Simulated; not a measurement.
The cell of K₃Li₃P₂ is invented: random cell by space group and Wyckoff sites (R3, No. 146). The dimensions are guesses.

```cif
data_structure
_symmetry_space_group_name_H-M 'R3:H'
_symmetry_Int_Tables_number 146
_cell_length_a 7.2380
_cell_length_b 7.2380
_cell_length_c 14.6517
_cell_angle_alpha 90.000
_cell_angle_beta 90.000
_cell_angle_gamma 120.000
_cell_volume 664.75
loop_
_atom_site_label
_atom_site_type_symbol
_atom_site_symmetry_multiplicity
_atom_site_Wyckoff_symbol
_atom_site_fract_x
_atom_site_fract_y
_atom_site_fract_z
_atom_site_occupancy
K1 K 9 b 0.34417 0.00920 0.18674 1
Li1 Li 9 b 0.19272 0.20000 0.10861 1
P1 P 3 a 0.33333 0.66667 0.02697 1
P2 P 3 a 0.33333 0.66667 0.59185 1
```

Theory: DFT PBE, scalar-relativistic, plane waves, PAW. Cutoff 420 eV, Gaussian smearing, Γ-centred meshes. Cell and atoms relax first on a coarse mesh, the cell is then made exact in the group found at 0.06 to 0.08 Å, and last on a converged mesh; the steps can't lower the symmetry of their start. No spin polarisation.

A guess keeps its type if space group and coordination stay and the shape of the cell changes little (axis ratios within about 15 %, angles within 6°); the volume may change.

Question: Does it keep its structure type, or change into something else?

Answer: It doesn't keep its type. The symmetry goes from R3 (No. 146) to R32 (No. 155). The volume per atom grows by 17.3 %, from 27.7 to 32.5 Å³. The shortest distance goes from 2.41 Å (K–Li) to 2.36 Å (Li–P). Counting neighbours within 15 % of an atom's shortest distance, the start has K 3, Li 4, P 3/9 and the end K 4, Li 2, P 3. In detail, at the end K has 2 Li at 3.11 Å, 2 P at 3.39 Å, 2 P at 3.77 Å, 4 Li at 3.84–3.94 Å and 6 K at 4.35–4.57 Å; around Li lie 2 P at 2.36 Å and 2 K at 3.11 Å; around P lie 3 Li at 2.36 Å, 3 K at 3.39 Å and 3 K at 3.77 Å.

```
CELL_PARAMETERS angstrom
3.89391 2.24815 4.94897
-3.89391 2.24815 4.94897
0.00000 -4.49630 4.94897
ATOMIC_POSITIONS crystal
K 0.32264 0.67736 0.00000
K 0.00000 0.32264 0.67736
K 0.67736 0.00000 0.32264
Li 0.08081 0.91919 0.50000
Li 0.50000 0.08081 0.91919
Li 0.91919 0.50000 0.08081
P 0.18956 0.18956 0.18956
P 0.81044 0.81044 0.81044
```

The last run used a 6×6×6 mesh for its 8-atom cell and Gaussian smearing of 0.02 eV. A later test with randomly moved atoms came back to the same energy, though modes that don't fit the test's cell weren't probed. Another cell of the same search, in R-3m, lies 73 meV/atom lower, so this cell isn't the stable form at this level.

In counts of neighbours, a slash parts the counts of unlike sites.

Time and hardware: 3 of the runs behind this (PBE cell relaxation; inputs of 8 atoms) took 45 to 50 s of wall time each, on one thread of Arm Neoverse V2. Launch command: `dft run input.yaml --threads 1 --pin off --max-ram 2560MiB --backend cpu --events-out ev --progress --plain --runs-dir out`. The hosts were shared, so the times are rough. The program was a development build.
